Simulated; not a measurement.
Ribbons are cut from the relaxed SnO2 monolayer (P-3m1, bond 2.12 Å, gap on the mesh 2.61 eV); N counts dimer lines (armchair) or zigzag chains, and the edge energy is per length, the mean of both edges over the sheet.

All numbers below come from DFT PBE, scalar-relativistic, plane waves, PAW.

Cutoff 420 eV, Gaussian smearing of 0.05 eV, energies at zero smearing, symmetry of each start kept, collinear spin where a moment is listed.

```csv
start,atoms,k mesh,edge energy (eV/Å),period (Å),gap on the mesh (eV),highest filled level or Fermi level under vacuum (eV),size of the moment (μB per cell)
"zigzag, N = 3, edge spins started parallel",9,1×1×17,0.274,3.137,2.36,7.65,0.00
"armchair, N = 6",18,1×1×6,0.387,5.576,2.14,-,-
```

A dash: not computed, or not clear enough to read.

The gap is read on a mesh, which can miss the band edges, so it can be too wide.

Edges run without spin may have a lower magnetic state.

Timing: 3 timed runs behind this (PBE cell relaxation; inputs of 3 to 18 atoms) needed 3.1 to 77 s of wall time each, on 4 threads of Intel Xeon 6975P-C (Granite Rapids). The hosts were shared, and the program was a development build.
